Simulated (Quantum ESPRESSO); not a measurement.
**Al2BP in Quantum ESPRESSO: the effect of functional**

The system is Al2BP.

```
Al B P
1.0
     3.43099    0.00000    0.00000
    -1.71550    2.97133    0.00000
     0.00000    0.00000    6.67475
Al B P
2 1 1
Cartesian
  0.0000 1.9809 6.2071
  1.7155 0.9904 3.1604
  0.0000 1.9809 4.1291
  1.7155 0.9904 0.7936
```

The cell was built by a generator and needn't be a form met in nature.

Alike in all runs:

* Program: Quantum ESPRESSO 7.5
* Task: phonons
* Cutoff: 1034 eV
* Density cutoff: 4136 eV
* k mesh: 8 × 8 × 3
* Occupations: cold, width 0.2 eV
* Spin: no spin polarisation

Each run relaxes the cell or the atoms first.

| functional | potentials or basis | relaxed volume (Å³/atom) | highest phonon frequency (cm⁻¹) |
| --- | --- | --- | --- |
| LDA | PseudoDojo 0.4.1 SR LDA standard | 16.73 | 704 |
| PBE | PseudoDojo 0.4.1 SR PBE standard | 17.62 | 667 |
| PBEsol | PseudoDojo 0.4.1 SR PBEsol standard | ? | ? |

Task: What does the run with functional PBEsol give?

Result: Relaxed volume 17.15 Å³/atom; highest phonon frequency 695 cm⁻¹.

Caveats: the mesh is thin for the phonons of a metal.

Wall times: LDA phonon run, 20 min; PBEsol phonon run, 23 min; PBE phonon run, 25 min. They ran on 4 MPI ranks of Arm Neoverse V1. This isn't a like-for-like benchmark. The hosts were shared with other jobs, which can slow a run.
